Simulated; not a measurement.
# Kick test of a cell of Be5Au

It comes from a database structure that was distorted and then relaxed.

Level of theory: DFT PBE, scalar-relativistic, plane waves, PAW. Plane waves to 420 eV, a k mesh through Γ of 10×10×10 on the computed 6-atom cell and Gaussian smearing (0.10 eV); no spin polarisation.

The cell below (6 atoms, space group F-43m (No. 216)) is relaxed within its symmetry.

```yaml
crystal:
  lattice:
    - [0.00000, 3.05667, 3.05667]
    - [3.05667, 0.00000, 3.05667]
    - [3.05667, 3.05667, 0.00000]
  atoms:
    - { symbol: Be, position: [0.37540, 0.87381, 0.37540] }
    - { symbol: Be, position: [0.37540, 0.37540, 0.87381] }
    - { symbol: Be, position: [0.37540, 0.37540, 0.37540] }
    - { symbol: Be, position: [0.87381, 0.37540, 0.37540] }
    - { symbol: Be, position: [0.75000, 0.75000, 0.75000] }
    - { symbol: Au, position: [0.00000, 0.00000, 0.00000] }
```

For the test a repeat of it with 12 atoms (edges 4.32, 4.32, 7.49 Å) was strained at random (σ = 1.5 % a component), the atoms were moved at random (σ = 0.10 Å), and all was relaxed again on a coarse 6×6×6 mesh (in the run’s order of axes) with 0.20 eV smearing, with no symmetry imposed.

These runs have no spin–orbit coupling, which can matter for Au.

Question: What happens?

Answer: It returns, within 1 meV/atom of the unmoved cell on that mesh and with the same symmetry when read at 0.1 Å. So it is stable against the distortions that fit this cell and that this random move excites. Modes that don't fit the cell aren't tested.

Wall times, where recorded: PBE single point (12 atoms), 17 s; PBE cell relaxation (2 runs, 6 to 12 atoms), 32 s to 6.8 min each. They ran on one thread of Intel Xeon at 2.5 GHz (Skylake/Cascade Lake). Launch command: `dft run input.yaml --threads 1 --pin off --max-ram 2560MiB --backend cpu --events-out ev --progress --plain --runs-dir out`. The times give a sense of scale, and aren't a controlled comparison. The hosts were shared, and the program was a development build.
